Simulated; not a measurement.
input.yaml

```yaml
crystal:
  lattice:
    - [2.6410353091, 0.0, 0.0]
    - [0.0, 2.6410353091, 0.0]
    - [0.0, 0.0, 2.6410353091]
  atoms:
    - { symbol: Ag, position: [0.0, 0.0, 0.0] }
hamiltonian:
  xc: rpbe
  pseudopotentials:
    kind: paw
    paw:
      Ag: "pseudopotentials/Ag.paw"
basis:
  ecutwfc: 420
  fft_grid_basis: typed
kpoints:
  mp_grid: { grid: [12, 12, 12], shift: [0, 0, 0] }
magnetization:
  spin_polarized: false
scf:
  occupations: { method: fermi_dirac, width: 0.1 }
relax:
  max_steps: 60
  f_tol: 0.01
  cell: {}
output:
  write_density: true
  write_potential: true
  elf: true
  volumetric_format: npy
```

Terminal output

```
Engine: dft, aarch64-unknown-linux-gnu
Pseudopotentials: kind: paw
Pseudopotential: Ag, paw, valence charge 19, recommended cutoff 420 eV (normal) 
Functional definition: RPBE
  parameter kappa = 0.804
  parameter beta = 0.06672455060314922
  exchange = rpbe_x(kappa = kappa, mu = beta*pi^2/3)
  correlation = pbe_c(beta = beta)
Crystal: 1 atoms, lattice volume = 18.421 Å³
Basis set: ecut = 420 eV, 365 PW (Γ), exchange–correlation on 36×36×36 points (8 copies of the dense FFT grid, shifted against one another)
Bands: 14, of which v1, the nominal top of the filled ones, is band 10 counted from 1 (9 counted from 0)
Symmetry: 48 space group operations
Space group: Pm-3m (ITA 221), of the structure as read, at distance tolerance 2.6e-5 Å
k-points: 84 of 1728
Non-local potential: Ag, projectors of the file, l = 0: 3, l = 1: 2, l = 2: 2, l = 3: 1
PAW form: soft (Blöchl's): semilocal exchange-correlation on the pseudo side does not see the compensation charge
PAW frozen core: Ag, regenerated for the run's functional, and the local potential with it (the file was generated under x = pbe(κ = 0.804, μ = 0.2195149727645171), c = pbe(β = 0.06672455060314922))
PAW one-centre angular grid: Ag, 590 points (default); XC on 64 Gauss nodes
Initial density: superposition of atomic densities (neutral atoms: chi_scale 0, normalization atom), corrected by the library's trained network
Initial wavefunctions: pseudopotential atomic-orbital guess
Functional: x = rpbe, c = pbe(β = 0.06672455060314922)
SCF iter   1: F=—  HF=-7598.109279 eV  |F-HF|=—  |Δ(HF+E_count)|=         —  Δρ=4.57e-3  dr2=3.04e-3  ethr=1.77e-3  ⟨swp⟩=4.7  Hψ=5878  notcnv=0
SCF iter   2: F=—  HF=-7598.108812 eV  |F-HF|=—  |Δ(HF+E_count)|=   4.67e-4  Δρ=1.58e-3  dr2=2.42e-4  ethr=1.60e-5  ⟨swp⟩=2.0  Hψ=2221  notcnv=0
SCF iter   3: F=—  HF=-7598.108858 eV  |F-HF|=—  |Δ(HF+E_count)|=   4.55e-5  Δρ=5.22e-4  dr2=1.56e-5  ethr=1.27e-6  ⟨swp⟩=2.3  Hψ=1537  notcnv=0
SCF iter   4: F=—  HF=-7598.108833 eV  |F-HF|=—  |Δ(HF+E_count)|=   2.42e-5  Δρ=2.54e-5  dr2=1.11e-7  ethr=8.23e-8  ⟨swp⟩=2.3  Hψ=1818  notcnv=0
iter 5 did not close the SCF: its close was put off for the readings that it lacked (scf_convergence_deferred on its scf_iter line)
SCF iter   5: F=-7598.108834 eV  HF=-7598.108834 eV  |F-HF|=2.51e-9  |Δ(HF+E_count)|=   1.45e-7  Δρ=5.09e-6  dr2=3.79e-9  ethr=5.85e-10  ⟨swp⟩=2.0  Hψ=1572  notcnv=0
SCF iter   6: F=-7598.108834 eV  HF=-7598.108834 eV  |F-HF|=1.82e-12  |Δ(HF+E_count)|=  3.27e-10  Δρ=2.74e-7  dr2=8.73e-12  ethr=2.00e-11  ⟨swp⟩=4.0  Hψ=5470  notcnv=0
SCF 1 converged in 6 iterations: F = -7598.108834 eV  dr2 = 8.73e-12
...
SCF iter   3: F=—  HF=-7598.247533 eV  |F-HF|=—  |Δ(HF+E_count)|=   1.05e-4  Δρ=5.67e-5  dr2=3.90e-7  ethr=6.01e-9  ⟨swp⟩=2.1  Hψ=1573  notcnv=0
SCF iter   4: F=—  HF=-7598.247535 eV  |F-HF|=—  |Δ(HF+E_count)|=   1.71e-6  Δρ=1.40e-5  dr2=4.26e-9  ethr=2.05e-9  ⟨swp⟩=2.3  Hψ=1737  notcnv=0
SCF iter   5: F=—  HF=-7598.247535 eV  |F-HF|=—  |Δ(HF+E_count)|=   2.74e-7  Δρ=1.31e-6  dr2=2.62e-10  ethr=2.24e-11  ⟨swp⟩=2.2  Hψ=1829  notcnv=0
SCF iter   6: F=-7598.247535 eV  HF=-7598.247535 eV  |F-HF|=3.64e-12  |Δ(HF+E_count)|=  8.98e-10  Δρ=8.41e-8  dr2=6.30e-13  ethr=1.00e-12  ⟨swp⟩=3.5  Hψ=4812  notcnv=0
SCF 5 converged in 6 iterations: F = -7598.247535 eV  dr2 = 6.30e-13
relax step   5: F+E_penalty+E_count = -7598.24753488 eV  Δ(F+E_penalty+E_count) = -1.010e-3 eV  max|allowed force component| = 0.000e0 eV/Å  Δτ_max = 0.0000 Å  P = -0.004 GPa  Ω = 21.959 Å³  stress off target by 3.76e-3 GPa  SCF on the basis re-selected at this cell (its energy is not comparable with the rows above)  (6 SCF iters)
basis re-selected at this cell: Δ(F+E_penalty+E_count) = -1.010e-3 eV, ΔP = -0.005 GPa vs the last step (what re-selecting the basis moved, of the pressure what is left beyond the Pulay correction that the steps carried, after the strain that the cell walked since its last selection, with what the two solves' SCF thresholds leave and, on support functions, any second-order correction that the steps lacked; it is no measure of the basis error at this ecutwfc). The dense FFT grid was sized anew with the basis: this SCF ran on 20×20×20 points, the steps before it on 18×18×18, so part of this shift can come from that change (see relax.cell in the input reference). This SCF's stress stands 3.76e-3 GPa from its target on what of the cell is left free (relax.cell.stress_tol is 5.00e-2 GPa) and its largest allowed force component is 0.00e0 eV/Å (relax.f_tol is 1.00e-2 eV/Å): within both
SCF converged after 6 iterations
Free energy (F): -7598.247535 eV
Harris-Foulkes:  -7598.247535 eV  (|F-HF|=3.64e-12)
Internal energy: -7598.236193 eV  (E = F + TS)
E sigma→0 (E₀):  -7598.241864 eV
Entropy (-TS):   -0.011342 eV (-11.342 meV/atom)
Fermi energy:    12.448303 eV
--- Per-component energies (eV) ---
  E_band       = -319.041386
  E_kinetic    = 526.943413
  E_local      = -2672.888320  (includes V_loc(G=0)·N_el)
  E_nonlocal   = 79.564925
  E_hartree    = 1196.678429
  E_xc         = -184.295932
  E_vxc        = -233.579440  (∫ρ·V_xc dr)
  E_paw        = -3910.653767  (= ΣΔE_a)
  E_vpaw       = -412.439107  (= ΣTr[D̂ρ^β])
  E_aug_tail   = 0.000319  (compensation charges beyond the density's cutoff)
  E_ewald      = -2633.474626
  E_core_change = -0.110634  (= ΣΔE_core)
  E_smearing   = -0.011342  (= −TS)
  E_closure    = -0.000000  (closes the sum)
  Σ components = -7598.247535   (vs F -7598.247535, Δ=0.00e0)
--- Forces (eV/Å), atoms counted from 1 ---
  atom   1  Ag     0.00000000     0.00000000     0.00000000
  max |Σ_I F_I| component: 2.26e-32 eV/Å
--- Stress (GPa, compression-positive) ---
       -0.003759      -0.000000      -0.000000
       -0.000000      -0.003759      -0.000000
       -0.000000      -0.000000      -0.003759
  P = ⅓ Tr σ = -0.0038 GPa (-0.038 kbar)
--- Band table (eV; the first three rows and the last of 84) ---
  k-point 0: bands = ["-79.1194", "-42.5436", "-42.5436", "-42.5436", "6.4141", "6.9808", "6.9808", "9.6121", "9.6121", "9.6121", "25.9680", "25.9680", "25.9680", "30.6812"]
  k-point 1: bands = ["-79.1188", "-42.5519", "-42.5429", "-42.5429", "6.5555", "6.9980", "7.0793", "9.5502", "9.5502", "9.6172", "24.5499", "26.1858", "26.1858", "30.5802"]
  k-point 2: bands = ["-79.1171", "-42.5745", "-42.5412", "-42.5412", "6.8524", "7.0452", "7.4835", "9.3856", "9.3856", "9.6312", "22.1134", "26.8126", "26.8126", "30.2974"]
  k-point 83: bands = ["-79.0924", "-42.6436", "-42.6436", "-42.6436", "7.4839", "7.4839", "7.4839", "10.3522", "10.3522", "20.5956", "20.5956", "20.5956", "22.5282", "26.0503"]
--- Relaxed structure (4 steps of the walk, 4 accepted, 1 SCFs on fresh bases) ---
  F+E_penalty+E_count = -7598.24753488 eV   max|allowed force component| = 0.000e0 eV/Å   (the final SCF, on the basis selected at the relaxed cell)
  cell:  # Å, volume = 21.9591 Å³
    - [2.80030115885213, 8.82717891177483e-34, 1.0271626370065257e-33]
    - [8.82717891177483e-34, 2.80030115885213, 0.0]
    - [8.9876730738071e-34, 0.0, 2.80030115885213]
  atoms:
    - { symbol: Ag, position: [0.0, 0.0, 0.0] }
```

Cost: the RPBE relaxation behind this took 4.1 s (wall time) on 2 threads of Arm Neoverse V1. The host was shared, and the program was a development build.
